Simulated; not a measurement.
Notes on Mn₂Ge

```
Ge Mn
1.0
    -0.02963    3.03134    3.13721
     3.08860   -0.01582    3.12339
     3.09748    3.02641   -0.02471
Ge Mn
1 2
Direct
  0.02281 0.00977 0.01085
  0.27010 0.25218 0.20695
  0.71843 0.75348 0.74045
```

Single point with r2SCAN, no spin polarisation. Cutoff 500 eV, PAW datasets, 5×5×5 (shifted by 0, 0, 0.5 steps) k mesh, fermi-dirac filling (width 0.0242 eV).

(1) Is it stable against the elements?

(2) Metal or insulator?

(3) Give the Bader charges.

(4) Where is the largest force?

(5) What does the stress say?

Origin: a cell with some sites substituted, so it need not be a known compound. Caveats: no spin polarisation, so a magnetic state may lie lower; the k mesh is coarse if the cell is a metal; atoms or cell far from equilibrium.

## Answers

(1) 1.71 eV an atom against the elements' usual phases (free molecules for gases, crystals otherwise, with no correction for O₂ or N₂), so at this geometry it isn't bound against them. Relaxing would lower it.

(2) It is a metal, with about 11 states/eV a cell as the mean within 0.25 eV of the Fermi level, mostly Mn d (97 %).

(3) Bader charges in e: Mn +0.39, Ge -0.77. In the mean Mn gives up most and Ge takes most.

(4) The largest is on Ge1: 0.93 eV/Å, components (-0.44, -0.63, -0.53). It makes 171° with the line to a nearest neighbour, Mn2 at 2.44 Å, pointing away from it.

(5) The pressure is -27.4 GPa (compression positive), so with the atoms held at these fractions the cell would first shrink; the forces are large, so a full relaxation may end otherwise. The principal stresses -29.3, -27.2, -25.7 GPa differ, so its shape would change too.

The run behind this (3 atoms in its input) took 78 s of wall time on 2 threads (processor not recorded). The program was a development build.
